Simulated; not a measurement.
The cell is an ordered 8-atom cell of In4SbN3 on the wurtzite lattice (P3m1) (it has left that coordination); cell and atoms were relaxed with r2SCAN. The symmetry is P3m1 (No. 156, trigonal); a = 3.475 Å, c = 15.432 Å in the conventional setting, 20.17 Å³ an atom. N has 4 In at 2.15–2.16 Å; N has 4 In at 2.14–2.19 Å; N has 4 In at 2.14–2.15 Å; Sb has 1 In at 2.88 Å; In has 4 N at 2.14–2.15 Å; In has 1 N at 2.19 Å; In has 3 N at 2.16 Å and 1 Sb at 2.88 Å.

```xyz
8
Lattice="3.4747 0.0000 0.0000 -1.7374 3.0092 0.0000 0.0000 0.0000 15.4315" Properties=species:S:1:pos:R:3 pbc="T T T"
N     1.7374    1.0031   -0.9430
N     1.7374    1.0031    8.6793
N     0.0000    2.0061   11.5831
Sb    0.0000    2.0061    2.7265
In    1.7374    1.0031   12.3376
In    1.7374    1.0031    6.4891
In    0.0000    2.0061    9.4305
In    0.0000    2.0061   -0.1506
```

The questions ask for values computed with an electronic-structure code on this geometry. (Calculated; non-magnetic; the phase may be known or hypothetical.)

Given (12×12×2 mesh): With PBE the bands overlap by 2.23 eV (counted from 1, band 41 peaks at K–Γ (0.70 of the way from K) and band 42 bottoms out at H–A (0.25 of the way from H)): no gap.

Q: What does PBE+SOC give for the gap (12×12×2 mesh)?

A: With PBE+SOC the bands overlap by 2.11 eV (counted from 1, band 82 peaks at K–Γ (0.70 of the way from K) and band 83 bottoms out at L): no gap.

Q: How does the gap change from PBE to r2SCAN (12×12×2)?

A: r2SCAN gives no gap: the lowest nominally empty band dips 2.43 eV below the top of the last filled one (its bottom at H–A (0.25 of the way from H), the top at K–Γ (0.70 of the way from K)), so the cell is a metal or semimetal at this level.

Q: What do these levels agree on?

A: No level opens a gap, but no hybrid is among them, and semilocal functionals can close a real gap.

Only the levels marked +SOC include spin-orbit coupling.

Where an edge lies off the special points, it is a point of the mesh or the k point where a search put PBE's edge or least direct gap, reused for the other functionals, whose own edges may lie a little apart; PBE's own value is read along its path and can be a few hundredths of an eV high.

Run times: 5 timed runs behind this (inputs of 8 atoms) took 20 s to 2.8 min of wall time each (median 89 s), on 4 threads of Arm Neoverse V2. Among them: PBE band structure, 20 s; r2SCAN single point, 20 s; r2SCAN relaxation, 91 s; PBE relaxation, 2.8 min. Launch command: `dft run input.yaml --threads 4 --pin off --max-ram 6451MiB --backend cpu --events-out ev --progress --plain --runs-dir out`. This isn't a like-for-like benchmark. The hosts were shared with other jobs. The program was a development build.
